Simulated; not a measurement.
**Ag$_{2}$S, a known structure type with other elements, at an estimated volume**

```
Ag S
1.0
     0.00000    3.47552    3.47552
     3.47552    0.00000    3.47552
     3.47552    3.47552    0.00000
Ag S
2 1
Direct
  0.25000 0.25000 0.25000
  0.75000 0.75000 0.75000
  0.00000 0.00000 0.00000
```

The numbers come from plane-wave PAW DFT: r2SCAN, no spin polarisation, 500 eV, 8×8×8 Γ-centred k points, fermi-dirac occupations (width 0.1 eV). Nothing was relaxed.

Task: What is the formation energy?

Result: 0.31 eV an atom against the elements' usual phases (free molecules for gases, crystals otherwise, with no correction for O₂ or N₂), so at this geometry it isn't bound against them. Relaxing would lower it.

Task: Is the cell too large or too small?

Result: The pressure is -10.3 GPa (compression positive), so with the atoms held at these fractions the cell would first shrink.

Task: Metal or insulator?

Result: It is a semimetal on this mesh, with about 0.027 states/eV a cell as the mean within 0.25 eV of the Fermi level, mostly S p (57 %), Ag s (26 %) and Ag d (13 %).

Task: How is the charge shared?

Result: Bader charges in e: Ag +0.43, S -0.85. In the mean Ag gives up most and S takes most.

Task: What do density and ELF say about some of the short contacts?

Result: Ag–S at 3.01 Å: least valence density 0.16 e/Å³ and ELF 0.12 there. Ag–Ag at 3.48 Å: least valence density 0.06 e/Å³ and ELF 0.06 there. These are pseudo-fields; inside the PAW spheres they differ from the all-electron ones.

Origin: a known structure type with other elements, at an estimated volume, so it need not be a known compound.

Cost: the run behind this (3 atoms in its input) took 22 s (wall time) on one thread (processor not recorded). The program was a development build.
